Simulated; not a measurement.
Molecular dynamics on a 1×1×1 supercell (4 atoms) of In2BiN (ordering on zincblende), relaxed with r2SCAN. Forces come from r2SCAN in a PAW code: Langevin thermostat and barostat (NPT), 200 K, steps of 2 fs. Classical nuclei, no spin polarisation; a few dozen steps show the first response, not equilibrium. The structure comes from a prototype and may be hypothetical.

```yaml
crystal:
  lattice:
    - [1.7204176399, 0.9932835873, 9.5264523792]
    - [-1.7204176399, 0.9932835873, 9.5264523792]
    - [0.0, -1.9865671752, 9.5264523792]
  atoms:
    - { symbol: "N", position: [0.0002194941, 0.0002194941, 0.0002194941] }
    - { symbol: Bi, position: [0.5350255128, 0.5350255128, 0.5350255128] }
    - { symbol: In, position: [0.6384981867, 0.6384981867, 0.6384981867] }
    - { symbol: In, position: [0.0762568064, 0.0762568064, 0.0762568064] }
kpoints:
  mp_grid: { grid: [4, 4, 4] }
hamiltonian:
  xc: r2scan
scf:
  occupations: { method: fermi_dirac, width: 0.02 }
md:
  ensemble: npt_langevin
  temperature: 200
  timestep: 2.0
  n_steps: 20
  initial_velocities: maxwell_boltzmann
  seed: 4399
```

Command: `dft run input.yaml --threads 4 --pin off --max-ram 3686MiB --backend cpu --events-out ev --progress --plain --runs-dir out`. Wall time 2 min on 4 threads of Arm Neoverse V1, on a shared host, load about 0.8 per core; peak host memory 0.7 GiB.

```tsv
step	t (fs)	T (K)	free energy F from step 0 (meV/atom)	kinetic energy (meV/atom)	pressure (GPa)	volume (Å³/atom)	largest force (eV/Å)
0	0	150	0.0	19.4	-0.47	24.42	0.10
1	2	113	0.6	14.6	-0.55	24.42	0.25
2	4	110	1.7	14.2	-0.59	24.42	0.41
3	6	113	3.4	14.6	-0.60	24.41	0.56
4	8	75	5.0	9.6	-0.59	24.39	0.69
5	10	72	6.5	9.3	-0.55	24.37	0.78
6	12	52	7.9	6.8	-0.50	24.35	0.86
7	14	41	8.9	5.3	-0.43	24.32	0.92
8	16	45	9.8	5.8	-0.29	24.28	0.96
9	18	35	10.5	4.5	-0.07	24.21	0.99
10	20	40	10.3	5.2	0.16	24.14	0.98
11	22	50	9.5	6.4	0.36	24.08	0.93
12	24	82	8.1	10.6	0.57	24.02	0.84
13	26	99	6.6	12.8	0.77	23.97	0.75
14	28	79	5.5	10.2	0.90	23.94	0.66
15	30	79	4.5	10.2	0.97	23.93	0.58
16	32	91	3.5	11.8	1.04	23.92	0.48
17	34	96	2.8	12.5	1.13	23.90	0.43
18	36	120	2.4	15.5	1.24	23.88	0.38
19	38	152	2.2	19.6	1.38	23.86	0.35
20	40	162	2.5	20.9	1.51	23.84	0.35
```

The temperature starts at 150 K, is lowest at step 9 (35 K, 18 fs) and ends at 162 K. The atoms start on their lattice sites with kinetic energy alone, so much of it first passes into potential energy. The first value is 3/4 of the setting, since velocities are drawn without the motion of the centre of mass and T is counted over all atoms.

Positions (Å) and forces (eV/Å) at step 20:
```
cell (Å): 1.707 0.985 9.450; -1.707 0.985 9.450; 0.000 -1.971 9.450
N   -0.012   0.000  -0.022     0.006   0.117   0.197
Bi  -0.021   0.021  15.158     0.003  -0.006  -0.141
In  -0.011   0.010  18.106    -0.005  -0.117  -0.326
In  -0.006  -0.007   2.146    -0.004   0.006   0.270
```
